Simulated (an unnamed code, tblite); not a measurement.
# YN with GFN1-xTB from a Python script

These are simulated results from tblite 0.8.0, not measurements. The cell was built from a prototype and was relaxed with r2SCAN in plane waves (unnamed code). Not every such cell is a known phase. All runs are without spin polarisation.

Space group P6_3/mmc (No. 194), hexagonal; conventional cell a = 4.019 Å, c = 4.904 Å, 17.15 Å³ an atom. Y is surrounded by 5 N at 2.32–2.45 Å; N is surrounded by 5 Y at 2.32–2.45 Å.

tblite solves periodic systems at the zone centre alone, so the script builds a cluster of 3×3×2 conventional cells (72 atoms), which folds in a coarse mesh of k points.

The script, run.py:

```python
import json
from ase import Atoms
from ase.build import make_supercell
from ase.units import Bohr, GPa, Hartree
from tblite.interface import Calculator

atoms = Atoms(['Y', 'Y', 'N', 'N'],
              cell=[[4.01884619, 0.0, 0.0], [-2.0094231, 3.4804229, 0.0], [0.0, 0.0, 4.90431737]],
              scaled_positions=[[0.333333333, 0.666666667, -0.062415653], [0.666666667, 0.333333333, 0.437584347], [0.333333333, 0.666666667, 0.437415653], [0.666666667, 0.333333333, 0.937415653]],
              pbc=True)
cluster = make_supercell(atoms, [[3, 0, 0], [0, 3, 0], [0, 0, 2]])
calc = Calculator('GFN1-xTB', cluster.numbers, cluster.positions / Bohr, lattice=cluster.cell[:] / Bohr, periodic=cluster.pbc)
calc.set('temperature', 0.02 / Hartree)
calc.set('max-iter', 150)
res = calc.singlepoint()
levels = res.get('orbital-energies') * Hartree
nv = round(res.get('orbital-occupations').sum() / 2)
cells = len(cluster) // len(atoms)
out = {'energy_per_cell': res.get('energy') * Hartree / cells, 'homo': levels[nv - 1], 'lumo': levels[nv],
       'stress': (-res.get('virial') * Hartree / cluster.get_volume() / GPa).tolist(), 'charges': res.get('charges')[:len(atoms)].tolist(), 'electrons': 2 * nv / cells}
json.dump(out, open('results.json', 'w'))
for key, value in out.items():
    print(key, value)
```

Command: `python run.py`.

Output:

```
------------------------------------------------------------
  cycle        total energy    energy error   density error
------------------------------------------------------------
      1     -116.5392332504  -1.1637689E+02   1.4186888E+00
      2     -58.25748576829   5.8281747E+01   2.7694832E+00
      3     -129.3885680696  -7.1131082E+01   9.8948418E-01
      4     -147.5265498608  -1.8137982E+01   4.0024545E-01
      5     -148.4818490295  -9.5529917E-01   2.8283907E-01
      6     -137.0351241501   1.1446725E+01   5.9409730E-01
      7     -149.6358132702  -1.2600689E+01   1.6014485E-01
      8     -149.9523267498  -3.1651348E-01   1.4235129E-01
      9     -150.1689269237  -2.1660017E-01   1.0957875E-01
     10     -150.3844006328  -2.1547371E-01   5.6547707E-02
     11     -150.4277358919  -4.3335259E-02   2.8478875E-02
     12     -150.4637241561  -3.5988264E-02   1.8525206E-02
     13     -150.4700456212  -6.3214651E-03   1.1524428E-02
     14     -150.4703552004  -3.0957920E-04   1.0863895E-02
     15     -150.4712934610  -9.3826060E-04   8.9907490E-03
     16     -150.4717186453  -4.2518434E-04   7.7325639E-03
     17     -150.4721228189  -4.0417353E-04   6.8489858E-03
     18     -150.4727863078  -6.6348899E-04   5.2432932E-03
     19     -150.4728999257  -1.1361785E-04   4.9452129E-03
     20     -150.4730457503  -1.4582459E-04   4.5810208E-03
     21     -150.4732540976  -2.0834732E-04   3.8284689E-03
     22     -150.4735411297  -2.8703208E-04   2.3894323E-03
     23     -150.4736144323  -7.3302594E-05   1.8804566E-03
     24     -150.4737140627  -9.9630471E-05   7.9782496E-04
     25     -150.4737268225  -1.2759788E-05   5.2676580E-04
     26     -150.4737322136  -5.3910425E-06   2.5401568E-04
     27     -150.4737332100  -9.9645422E-07   1.4897222E-04
     28     -150.4737335152  -3.0513155E-07   9.9220222E-05
     29     -150.4737337427  -2.2756288E-07   4.1487526E-05
     30     -150.4737337722  -2.9477576E-08   2.7689966E-05
     31     -150.4737337896  -1.7413669E-08   1.0638587E-05
------------------------------------------------------------

energy_per_cell -227.47771425984538
homo -10.821322789352182
lumo -10.50947168590863
stress [[-0.298973801026586, -6.646141508529305e-05, -1.1203743612332184e-06], [-6.646141508520584e-05, -0.2990505102866452, 6.468489564769265e-07], [-1.1203743613528853e-06, 6.468489566499012e-07, 6.789747230490596]]
charges [0.6598088882659284, 0.6598087464883997, -0.6598019601839444, -0.6597986550177894]
electrons 16.0
```

The cycle table is in hartree for the whole cluster, and the lines after it are in eV (the energy for one cell). The printed stress is in GPa and positive in compression, and the pressure is its mean diagonal.

GFN1-xTB gives a gap of 0.31 eV. On the same cell, plane-wave PBE (unnamed code, 12×12×6 k points and the special points) gives a gap of 0.73 eV and r2SCAN a gap of 1.11 eV; on shared hosts these took about 9.6 and 23 core-seconds on the 4-atom cell. Semilocal gaps usually lie below measured ones. xTB was fitted to molecules, so gaps, charges and pressures of solids can be far off, and the gap also depends on the size of the cluster.

The same script was run on cells scaled at fixed shape and fractional coordinates:

| volume (Å³/atom) | energy (meV/atom) | pressure (GPa, positive in compression) | gap (eV) |
| --- | --- | --- | --- |
| 15.09 | 62.5 | 8.74 | 0.34 |
| 16.12 | 20.8 | 4.61 | 0.32 |
| 17.15 | 0.0 | 2.06 | 0.31 |
| 18.18 | -7.7 | 0.42 | 0.31 |
| 19.21 | -6.7 | -0.69 | 0.31 |

A Birch-Murnaghan fit puts the minimum at 18.53 Å³/atom, 8.1 % above the given cell, with a bulk modulus of 19.9 GPa at fixed shape.

xTB was fitted mostly to molecules, and a small cluster samples few k points, so gaps, pressures and kinks along a curve can be far from a solid's.
